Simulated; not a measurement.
MgBr₂ in the 3R-MoS2-type structure, relaxed with r2SCAN+rVV10 in a plane-wave code. It is trigonal, R3m (No. 160); a = 3.723 Å, c = 19.899 Å in the conventional setting, 26.54 Å³ an atom. Around Mg lie 6 Br at 2.72 Å; around Br lie 3 Mg at 2.72 Å.

The axes x, y and z are those of this cell:
```
CELL_PARAMETERS angstrom
1.86147 1.07472 6.63310
-1.86147 1.07472 6.63310
0.00000 -2.14944 6.63310
ATOMIC_POSITIONS crystal
Mg 0.00000 0.00000 0.00000
Br 0.41688 0.41688 0.41688
Br 0.24979 0.24979 0.24979
```

Unstrained: The PBE gap is indirect, 3.502 eV (T to Γ), below the direct gap of 3.591 eV at Γ. r2SCAN gives an indirect gap of 4.256 eV, from T to Γ; the least direct gap is 4.347 eV at Γ. With HSE06 the valence top lies at T and the conduction bottom at Γ, 4.622 eV higher; the smallest vertical gap, at Γ, is 4.718 eV. Meshes: PBE 8×8×8, r2SCAN 8×8×8, HSE06 6×6×6. Strains are changes of length per length. After each strain the atoms were relaxed again with r2SCAN+rVV10 within the symmetry that the strain leaves, so tilts or polar shifts that break it weren't tested; points keep the names that they have in the unstrained zone. No spin polarisation and no zero-point or thermal motion; the cell was built from a prototype and may be hypothetical.

(1) Apply biaxial +2.05 % in x and y, z held. How far does the gap move, against the unstrained cell?

(2) Apply uniaxial -4.82 % along x, other directions held. How far does the gap move, against the unstrained cell?

Results:

(1) PBE: the gap goes from 3.502 to 3.327 eV (-0.175 eV); the edges go from T → Γ to Γ–S₀ (0.52) → Γ. r2SCAN: the gap goes from 4.256 to 4.057 eV (-0.199 eV); the edges go from T → Γ to Γ–S₀ (0.52) → Γ. HSE06: the gap goes from 4.622 to 4.460 eV (-0.162 eV); the edges go from T → Γ to Γ–S₀ (0.52) → Γ.

(2) PBE: the gap goes from 3.502 to 3.422 eV (-0.080 eV). r2SCAN: the gap goes from 4.256 to 4.182 eV (-0.074 eV).

The runs are scalar-relativistic, without spin-orbit coupling.

Where an edge lies off the special points, it is a point of the mesh or the k point where a search put PBE's edge or least direct gap, reused for the other functionals, whose own edges may lie a little apart.

Wall times with 3 atoms in the input: PBE single point (3 runs), 2.9 to 6.1 s each; r2SCAN single point (3 runs), 7.6 to 13 s each; HSE06 single point (2 runs), 1.7 to 4.6 min each. They ran on 2 to 4 threads of Arm Neoverse V1 (where recorded). Each time covers all that its run computed. Some hosts were shared with other jobs. The program was a development build.
